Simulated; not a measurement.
Stability test of a Zn3Re cell

All numbers below come from DFT PBE, scalar-relativistic, plane waves, PAW. Cutoff 420 eV; k points 12×12×12 on the computed 4-atom cell (Γ-centred); Gaussian smearing, width 0.10 eV; no spin polarisation.

The cell below (4 atoms, Pm-3m (No. 221)) is relaxed within its symmetry. It is a trial structure, and others of Zn3Re can lie lower.

```
CELL_PARAMETERS angstrom
3.83408 0.00000 0.00000
0.00000 3.83408 0.00000
0.00000 0.00000 3.83408
ATOMIC_POSITIONS crystal
Zn 0.00000 0.50000 0.50000
Zn 0.50000 0.00000 0.50000
Zn 0.50000 0.50000 0.00000
Re 0.00000 0.00000 0.00000
```

For the test a repeat of it with 8 atoms was strained at random by about 1.5 %, the atoms were moved at random (σ = 0.15 Å), and all was relaxed without symmetry on a coarse k mesh with 0.1 eV smearing.

For metals, differences of a few meV/atom aren't resolved. Spin–orbit coupling is left out.

Task: Does it come back?

Result: It returns to Pm-3m (No. 221), within 1 meV/atom of the start's energy. So it is a local minimum, stable against the distortions that fit this cell and this draw; softer or longer ones aren't excluded.

Cost: 3 runs of about 12 core-minutes in all, on Arm Neoverse N1 (shared hosts).